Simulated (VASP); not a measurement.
## Cr: single point with BLYP

Crystal: Cr.

```
CELL_PARAMETERS angstrom
2.45138 0.00000 0.00000
-1.22569 2.12296 0.00000
0.00000 0.00000 8.70670
ATOMIC_POSITIONS crystal
Cr 0.00000 0.00000 0.00000
Cr 0.00000 0.00000 0.50000
Cr 0.33333 0.66667 0.25000
Cr 0.66667 0.33333 0.75000
```

This isn't the form of Cr at room conditions, which is bcc.

| Quantity | Value |
| --- | --- |
| Program | VASP 6.6.1 |
| Task | single point |
| Functional | BLYP |
| Potentials or basis | VASP PAW PBE potentials, release 64 (Cr_pv) |
| Cutoff | 520 eV |
| k mesh | 16 × 16 × 4 |
| Occupations | fermi-dirac, width 0.1 eV |
| Spin | no spin polarisation |

| Quantity | Value |
| --- | --- |
| Pressure | 21.2 GPa |
| Band gap on the k mesh | none (metal or under the smearing width) |

Stress tensor (GPa, compression positive):
```
22.01  0.00  0.00
 0.00 22.01  0.00
 0.00  0.00 19.50
```

Levels at points of the mesh, in eV from the Fermi level:
```tsv
k point	band 21	band 22	band 23	band 24	band 25	band 26	band 27	band 28
(0.00, 0.00, 0.00)	-0.51	-0.42	-0.42	-0.26	-0.26	-0.15	-0.15	0.16
(0.50, 0.00, 0.00)	-0.68	-0.33	-0.23	0.96	0.96	2.14	2.38	2.43
(0.00, 0.00, 0.50)	-0.44	-0.44	-0.44	-0.44	-0.24	-0.24	-0.24	-0.24
(0.50, 0.00, 0.50)	0.10	0.10	0.26	0.26	0.74	0.74	1.96	1.96
```

It took 110 s on 1 thread of Intel(R) Xeon(R) Platinum 8488C (Sapphire Rapids), with other jobs on the host, peak memory 0.22 GiB.

Caveat: so large a pressure means that the cell lies far from this level's equilibrium, or that cutoff or potentials fall short; the potentials were made for another functional, which shifts forces and pressure; the run has no spin polarisation. Spin polarisation is off, so any magnetic state and its effect on volume and gap are missing.
